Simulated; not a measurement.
PtRh:

```
Rh Pt
1.0
     0.00000    2.43486    2.43486
     2.43486    0.00000    2.43486
     2.43486    2.43486    0.00000
Rh Pt
1 1
Direct
  0.50000 0.50000 0.50000
  0.00000 0.00000 0.00000
```

The cell was built by a generator and needn't be a form met in nature.

```yaml
Program: an electronic-structure code
Task: relaxation of cell and atoms
Functional: revPBE
Dispersion: D4
Potentials_or_basis: built-in PAW
Cutoff: "420 eV (not typed: the program's choice for these potentials)"
k_mesh: 9 × 9 × 9
Occupations: fermi-dirac, width 0.05 eV
Spin: no spin polarisation
```

At the start: volume 14.44 Å³/atom.

**Question.** Where does the relaxation end?

**Answer.** It ends after 5 steps and the volume is 16.62 Å³/atom (+15.1 %); space group Fm-3m (No. 225, to 0.05 Å).

Step by step:
```csv
step,energy change (eV),largest force (eV/Å),volume (Å³)
1,0.0000,0.0000,28.87
2,-0.4886,0.0000,33.30
3,-0.4888,0.0000,33.25
4,-0.4888,0.0000,33.23
5,-0.4917,0.0000,33.23
```

Final structure:
```
CELL_PARAMETERS angstrom
0.00000 2.55180 2.55180
2.55180 0.00000 2.55180
2.55180 2.55180 0.00000
ATOMIC_POSITIONS crystal
Rh 0.50000 0.50000 0.50000
Pt 0.00000 0.00000 0.00000
```

Caveat: the volume moved by over 15 %; the plane-wave basis is chosen anew once the cell has moved, so the energies of steps on either side of that aren't comparable; pairwise dispersion overbinds metals, which lowers pressure and volume; the PAW data sets come from PBE, with cores solved anew for the run's functional, which leaves a small shift of forces and pressure.

The revPBE+D4 cell relaxation behind this (2 atoms in its input) took 3.2 s of wall time on 2 threads of Intel Xeon 6975P-C (Granite Rapids), with a peak memory of 0.36 GiB. The command was `dft run input.yaml --threads 2 --pin off --max-ram 5632MiB --backend cpu --events-out ev --progress --plain --runs-dir out`. The host was shared with other jobs. The program was a development build.
